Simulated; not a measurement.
A free-standing chair-type functionalised monolayer of CSiHF was relaxed with 5 functionals, cell and atoms free, the symmetry of the start kept (meshes: PBE 12×12×1, r2SCAN 12×12×1, PBEsol 12×12×1, LDA 12×12×1, HSE06 6×6×1). The cell comes from a prototype generator: it can be a known phase or a hypothetical one. Spin polarisation is off.

The HSE06 result:
```cif
data_structure
_symmetry_space_group_name_H-M 'P 1'
_symmetry_Int_Tables_number 1
_cell_length_a 3.1067
_cell_length_b 3.1067
_cell_length_c 30.0703
_cell_angle_alpha 90.000
_cell_angle_beta 90.000
_cell_angle_gamma 120.000
_cell_volume 251.34
loop_
_atom_site_label
_atom_site_type_symbol
_atom_site_fract_x
_atom_site_fract_y
_atom_site_fract_z
_atom_site_occupancy
C1 C 0.33333 0.66667 0.34201 1
Si1 Si 0.66667 0.33333 0.32350 1
H1 H 0.33333 0.66667 0.37860 1
F1 F 0.66667 0.33333 0.27100 1
```
Periodic in the plane only; c spans the vacuum.

In-plane lattice: a = 3.107 Å, b = 3.107 Å, γ = 120.0°; thickness between the outer nuclei 3.24 Å. C has 1 H at 1.10 Å and 3 Si at 1.88 Å; Si has 1 F at 1.58 Å and 3 C at 1.88 Å; H has 1 C at 1.10 Å; F has 1 Si at 1.58 Å.

(1) What lattice does LDA give?

(2) How does the cell change with PBEsol?

(3) Held at the r2SCAN cell, what mean stress do LDA and PBE find, and does its sign point to their own minimum?

Answers

(1) a = 3.083 Å; the area differs by -1.6 % from HSE06's. C is surrounded by 1 H at 1.11 Å and 3 Si at 1.86 Å; Si is surrounded by 1 F at 1.58 Å and 3 C at 1.86 Å; H is surrounded by 1 C at 1.11 Å (further sites aren't listed).

(2) a = 3.110 Å; the area differs by +0.2 % from HSE06's. C is surrounded by 1 H at 1.11 Å and 3 Si at 1.88 Å; Si is surrounded by 1 F at 1.59 Å and 3 C at 1.88 Å; H is surrounded by 1 C at 1.11 Å (further sites aren't listed).

(3) Yes. LDA -1.21 N/m, and its relaxed area is -1.4 % from r2SCAN's; PBE +1.48 N/m, and its relaxed area is +1.7 % from r2SCAN's. Compression counts positive, so a positive stress asks for a larger cell.

Wall-clock times with 4 atoms in the input: LDA single point, 3.2 s; PBE band structure, 4.4 s; PBEsol relaxation, 8.6 s; LDA relaxation, 12 s; PBE relaxation, 17 s; r2SCAN relaxation, 21 s; HSE06 relaxation, 1.7 min. They ran on 4 threads of Arm Neoverse V2. Launch command: `dft run input.yaml --threads 4 --pin off --max-ram 5529MiB --backend cpu --events-out ev --progress --plain --runs-dir out`. This isn't a like-for-like benchmark. The hosts were shared with other jobs. The program was a development build.
